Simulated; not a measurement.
Crystal: CuO.

```xyz
4
Lattice="3.1795 0.0000 0.0000 -1.5898 2.7536 0.0000 0.0000 0.0000 4.4315" Properties=species:S:1:pos:R:3 pbc="T T T"
Cu    0.0000    0.0000    0.0000
Cu    0.0000    0.0000    2.2157
O     0.0000    1.8357    1.1079
O     1.5898    0.9179    3.3236
```

Measurements of this composition are mostly on another form, of space group No. 15.

A run of the program on this cell left the log below. Logs are shortened: lines on timing, memory, paths and dates and some standing lists are left out, and cuts for length are marked.

```text
Warning: RAYON_NUM_THREADS=2 ignored (pool sized by the plan → 2); use --threads N
scf.n_extra_bands = 10 over 25 filled bands (N_el = 50.0): the run solves 35 bands
Engine: dft, x86_64-unknown-linux-gnu
Pseudopotentials: kind: paw
Pseudopotential: Cu, paw, valence charge 19, recommended cutoff 420 eV (normal), Cu.paw
Pseudopotential: O, paw, valence charge 6, recommended cutoff 420 eV (normal), O.paw
Functional definition: PBEsol
  exchange = pbesol_x
  correlation = pbesol_c
Crystal: 4 atoms, lattice volume = 38.798 Å³
Basis set: ecut = 420 eV, 759 PW (Γ), exchange–correlation on 48×48×60 points (8 copies of the dense FFT grid, shifted against one another)
Bands: 35, of which v1, the nominal top of the filled ones, is band 25 counted from 1 (24 counted from 0)
Symmetry: 24 space group operations
Space group: P63/mmc (ITA 194), of the structure as read, at distance tolerance 3.4e-5 Å
k-points: 56 of 600
Non-local potential: Cu, projectors of the file, l = 0: 3, l = 1: 2, l = 2: 3, l = 3: 1
Non-local potential: O, projectors of the file, l = 0: 2, l = 1: 2, l = 2: 1
PAW form: soft (Blöchl's): semilocal exchange-correlation on the pseudo side does not see the compensation charge
PAW frozen core: Cu, regenerated for the run's functional, and the local potential with it (the file was generated under x = pbe(κ = 0.804, μ = 0.2195149727645171), c = pbe(β = 0.06672455060314922))
PAW frozen core: O, regenerated for the run's functional, and the local potential with it (the file was generated under x = pbe(κ = 0.804, μ = 0.2195149727645171), c = pbe(β = 0.06672455060314922))
PAW one-centre angular grid: Cu, 590 points (default); XC on 64 Gauss nodes
PAW one-centre angular grid: O, 110 points (default); XC on 64 Gauss nodes
Initial density: superposition of atomic densities (neutral atoms: chi_scale 0, normalization atom), corrected by the library's trained network
Initial wavefunctions: pseudopotential atomic-orbital guess
Functional: x = pbesol(κ = 0.804, μ = 0.12345679012345678), c = pbesol(β = 0.046)
SCF iter   1: F=—  HF=-14295.055148 eV  |F-HF|=—  |Δ(HF+E_count)|=         —  Δρ=2.17e-2  dr2=1.60e-1  ethr=1.77e-3  ⟨swp⟩=5.6  Hψ=7418  notcnv=0  defer=24
preconditioner: auto → LDOS  [metal: Δε(μ)=0.031 eV  Ē_g=15.471 eV  σ=0.050 eV  W_gap=0.15  n_scr=22 (ndim 8)  ℏωp=34.8 eV  f_vac=0.034  D(μ)=2.99/eV (n_scr^D=34)  β→1.0]
SCF iter   2: F=—  HF=-14295.070149 eV  |F-HF|=—  |Δ(HF+E_count)|=   1.50e-2  Δρ=2.88e-2  dr2=1.65e-1  ethr=3.19e-4  ⟨swp⟩=2.1  Hψ=3862  notcnv=0  defer=83
SCF iter   3: F=—  HF=-14295.020055 eV  |F-HF|=—  |Δ(HF+E_count)|=   5.01e-2  Δρ=1.02e-2  dr2=2.79e-2  ethr=3.19e-4  ⟨swp⟩=2.0  Hψ=3090  notcnv=0  defer=83
SCF iter   4: F=—  HF=-14295.016249 eV  |F-HF|=—  |Δ(HF+E_count)|=   3.81e-3  Δρ=5.05e-3  dr2=7.17e-3  ethr=5.59e-5  ⟨swp⟩=1.1  Hψ=1893  notcnv=0  defer=83
SCF iter   5: F=—  HF=-14295.014944 eV  |F-HF|=—  |Δ(HF+E_count)|=   1.31e-3  Δρ=3.68e-4  dr2=2.86e-5  ethr=1.43e-5  ⟨swp⟩=2.0  Hψ=2345  notcnv=0  defer=83
SCF iter   6: F=—  HF=-14295.014992 eV  |F-HF|=—  |Δ(HF+E_count)|=   4.85e-5  Δρ=3.00e-5  dr2=1.13e-7  ethr=5.71e-8  ⟨swp⟩=2.3  Hψ=2972  notcnv=0  defer=83
SCF iter   7: F=-14295.014992 eV  HF=-14295.014992 eV  |F-HF|=4.67e-10  |Δ(HF+E_count)|=   1.78e-7  Δρ=4.21e-6  dr2=2.66e-9  ethr=2.00e-10  ⟨swp⟩=8.1  Hψ=8910  notcnv=0
SCF 1 converged in 7 iterations: F = -14295.014992 eV  dr2 = 2.66e-9
  greatest PAW one-centre occupation: 1.000 electrons in one spin orbital (limit 2), on the Cu atom at site 1 (counted from 0), in its partial waves of l = 0
NSCF: frozen V_eff on 129 k-points
SCF converged after 7 iterations
Free energy (F): -14295.014992 eV
Harris-Foulkes:  -14295.014992 eV  (|F-HF|=4.67e-10)
Internal energy: -14294.987354 eV  (E = F + TS)
E sigma→0 (E₀):  -14295.001173 eV
Entropy (-TS):   -0.027638 eV (-6.910 meV/atom)
Fermi energy:    12.379375 eV
--- Per-component energies (eV) ---
  E_band       = -825.550080
  E_kinetic    = 939.738349
  E_local      = -9612.955291  (includes V_loc(G=0)·N_el)
  E_nonlocal   = 889.183514
  E_hartree    = 4173.073760
  E_xc         = -320.048933
  E_vxc        = -412.939476  (∫ρ·V_xc dr)
  E_paw        = -3559.648105  (= ΣΔE_a)
  E_vpaw       = -974.727631  (= ΣTr[D̂ρ^β])
  E_aug_tail   = 0.004962  (compensation charges beyond the density's cutoff)
  E_ewald      = -6804.818589
  E_core_change = 0.482980  (= ΣΔE_core)
  E_smearing   = -0.027638  (= −TS)
  E_closure    = -0.000000  (closes the sum)
  Σ components = -14295.014992   (vs F -14295.014992, Δ=0.00e0)
--- Forces (eV/Å), atoms counted from 1 ---
  atom   1  Cu     0.00000000     0.00000000     0.00000000
  atom   2  Cu     0.00000000     0.00000000     0.00000000
  atom   3  O      0.00000000    -0.00000000     0.00000000
  atom   4  O      0.00000000     0.00000000     0.00000000
  max |Σ_I F_I| component: 1.85e-17 eV/Å
--- Stress (GPa, compression-positive) ---
      -17.846290       0.000000      -0.000000
        0.000000     -17.846290      -0.000000
       -0.000000      -0.000000      27.513616
  P = ⅓ Tr σ = -2.7263 GPa (-27.263 kbar)
--- Band table (eV; the first three rows and the last of 56) ---
  k-point 0: bands = ["-99.5895", "-99.5563", "-57.3385", "-57.0792", "-57.0792", "-57.0642", "-57.0521", "-57.0521", "-6.8282", "-5.2137", "5.7349", "6.9757", "6.9757", "8.0838", "9.4424", "9.4424", "9.8386", "9.8386", "10.1573", "10.1573", "10.7710", "10.9413", "10.9413", "12.2760", "12.9824", "12.9824", "13.6783", "17.2579", "23.6583", "24.4289", "24.4289", "29.7066", "30.2560", "30.9113", "30.9113"]
  k-point 1: bands = ["-99.5873", "-99.5586", "-57.3203", "-57.0827", "-57.0774", "-57.0774", "-57.0539", "-57.0539", "-6.7356", "-5.3425", "5.9733", "7.0799", "7.0799", "8.2443", "9.2316", "9.2316", "9.5200", "9.5200", "10.2010", "10.4903", "10.4903", "11.1066", "11.1066", "11.8992", "12.8985", "12.8985", "14.2914", "17.2939", "23.8326", "24.6098", "24.6098", "28.9878", "28.9878", "29.9892", "30.1578"]
  k-point 2: bands = ["-99.5812", "-99.5647", "-57.2704", "-57.1332", "-57.0724", "-57.0724", "-57.0589", "-57.0589", "-6.4736", "-5.6749", "6.6329", "7.3859", "7.3859", "8.3878", "8.5073", "8.5073", "9.4937", "9.7367", "9.7367", "10.3530", "10.3530", "11.0150", "11.6762", "11.6762", "12.6463", "12.6463", "15.4150", "17.1159", "24.6067", "25.1553", "25.1553", "27.3553", "27.3553", "28.5621", "30.5381"]
  k-point 55: bands = ["-99.5727", "-99.5727", "-57.2012", "-57.2012", "-57.0698", "-57.0698", "-57.0689", "-57.0689", "-5.4976", "-5.4976", "6.1925", "6.1925", "6.9789", "6.9789", "8.1811", "8.1811", "9.9504", "9.9504", "10.1913", "10.1913", "10.5844", "10.5844", "10.9181", "10.9181", "12.8050", "12.8050", "19.3758", "19.3758", "22.1537", "22.1537", "23.4353", "23.4353", "29.1665", "29.1665", "32.0925"]
```

Write the input and the command behind it.

Band structure with PBEsol, no spin polarisation. The files as run (others can give the same):

input.yaml
```yaml
crystal:
  lattice:
    - [3.1795331, 0.0, 0.0]
    - [-1.58976655, 2.75355644, 0.0]
    - [0.0, 0.0, 4.43149073]
  atoms:
    - { symbol: Cu, position: [0.0, 0.0, 0.0] }
    - { symbol: Cu, position: [0.0, 0.0, 0.5] }
    - { symbol: O, position: [0.3333333333, 0.6666666667, 0.25] }
    - { symbol: O, position: [0.6666666667, 0.3333333333, 0.75] }
hamiltonian:
  xc: pbesol
  pseudopotentials: { kind: paw }
kpoints:
  mp_grid: { grid: [10, 10, 6] }
  band_path:
    path:
      - [[0.0, 0.0, 0.0], [0.5, 0.0, 0.0], [0.3333333333, 0.3333333333, 0.0], [0.0, 0.0, 0.0], [0.0, 0.0, 0.5], [0.5, 0.0, 0.5], [0.3333333333, 0.3333333333, 0.5], [0.0, 0.0, 0.5]]
      - [[0.5, 0.0, 0.5], [0.5, 0.0, 0.0]]
      - [[0.3333333333, 0.3333333333, 0.0], [0.3333333333, 0.3333333333, 0.5]]
    npoints: 14
scf:
  occupations: { method: fermi_dirac, width: 0.05 }
  n_extra_bands: 10
output:
  forces: true
  stress: true
  eigenvalues: true
  fatbands: false
```

Potentials or basis: built-in PAW.
Launch:
```console
$ dft run input.yaml --threads 2 --pin off --max-ram 5632MiB --backend cpu --events-out ev --progress --plain --runs-dir out
```

Caveat: the pressure holds a Pulay correction of +0.8 GPa for the finite cutoff; the run has no spin polarisation; semilocal functionals often make such compounds metallic where correlation or magnetic order opens a gap, which also shifts bond lengths; the PAW data sets come from PBE, with cores solved anew for the run's functional, which leaves a small shift of forces and pressure.

Time and hardware: the PBEsol band structure behind this (4 atoms in its input) took 6.5 s on 2 threads of Intel Xeon Platinum 8259CL (Skylake/Cascade Lake), with a peak memory of 0.4 GiB. The host was shared, and the program was a development build.
